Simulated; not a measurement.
**TlGaSe$_{2}$, a known structure type with other elements, at an estimated volume**

```
Ga Se Tl
1.0
     0.10351   -0.03943    6.68568
     4.24363   -4.11880    3.43059
     4.01072    3.98939   -3.30350
Ga Se Tl
2 4 2
Direct
  0.76255 0.49412 0.50789
  0.25624 0.49883 0.50148
  0.68062 0.49561 0.84523
  0.17238 0.15519 0.50259
  0.31912 0.50731 0.15771
  0.82895 0.83584 0.49996
  0.23865 0.00955 0.99263
  0.75856 0.99579 0.99816
```

Single point with PBE, no spin polarisation. Cutoff 420 eV, PAW datasets, 4×3×3 (shifted by 0, 0, 0.5 steps) k mesh, gaussian filling (width 0.0379 eV).

Formation energy: -0.51 eV an atom against the elements' usual phases (free molecules for gases, crystals otherwise, with no correction for O₂ or N₂), so it is bound against them; other compounds may still compete. Relaxing would lower it.
Stress: The pressure is -2.7 GPa (compression positive), so with the atoms held at these fractions the cell would first shrink; the forces are large, so a full relaxation may end otherwise. The principal stresses -4.2, -2.4, -1.4 GPa differ, so its shape would change too.
Band edges: Within 0.7 eV of the edges, the states project mainly on Se p (80 %) and Tl s (14 %) below the gap and on Se p (38 %), Ga s (28 %) and Tl p (21 %) above it.
Contacts: Ga–Se at 2.51 Å: least valence density 0.43 e/Å³ and ELF 0.53 there. Tl–Tl at 3.28 Å: least valence density 0.12 e/Å³ and ELF 0.12 there, a closed-shell (ionic or weak) contact. Tl–Se at 3.33 Å: least valence density 0.13 e/Å³ and ELF 0.14 there, a closed-shell (ionic or weak) contact. Both are smooth PAW fields, read partly inside the augmentation spheres.
Electronic structure: The gap on the k mesh is 0.83 eV; the mesh may miss the band edges, so the true gap of this level can be smaller.

Origin: a known structure type with other elements, at an estimated volume, so it need not be a known compound. Caveats: an odd or shifted mesh can miss the band edges, so this level's true gap may be smaller; no spin-orbit coupling, which can shift this gap by tenths of an eV.

Run time: the run behind this (8 atoms in its input) took 9.3 s of wall time on one thread (processor not recorded). The program was a development build.
